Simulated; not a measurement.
**PaSi2 (MoSi2-type structure)**

Method: PBEsol, scalar-relativistic; collinear spin; PAW, 420 eV, 14×14×14 k-mesh, Gaussian smearing of 0.05 eV. The datasets are the program's generated set soft_2.

```
CELL_PARAMETERS angstrom
-1.62781 1.62781 5.01419
1.62781 -1.62781 5.01419
1.62781 1.62781 -5.01419
ATOMIC_POSITIONS crystal
Pa 0.00000 0.00000 0.00000
Si 0.30162 0.30162 0.00000
Si 0.69838 0.69838 0.00000
```

The structure was built from a prototype; whether the compound forms in it isn't claimed.

```yaml
Space_group: I4/mmm (No. 139)
Volume: 17.72 Å³/atom
Magnetic_state: non-magnetic (the starting moments died out)
Site_spin_moments: none
f_electrons_orthogonalised_atomic_orbitals: Pa 1.68
Bulk_modulus_Birch–Murnaghan: 116 GPa
```

Problem. Estimate the formation energy from the elements (0 K, uncorrected) at this level of theory (PBEsol).

Solution. -0.28 eV/atom.

Problem. Fill in the band gap (PBEsol).

Solution. zero (metallic).

The calculation's cell holds 21 valence electrons, an odd number. Without magnetic order each band takes two, so one stays part-filled and the crystal must be a metal. (Only strong correlation, outside this picture, could make a Mott insulator of it.)

For elements this heavy, spin–orbit coupling would shift levels and gaps; it isn't included here. The run wasn't fully tested for a lower electronic state. The starting moments died out; a magnetic state reached from other starts isn't excluded.

Time and hardware: 3 of the runs behind this (inputs of 3 atoms) took 22 to 36 s of wall time each, on 4 threads (processor not recorded). The program was a development build.
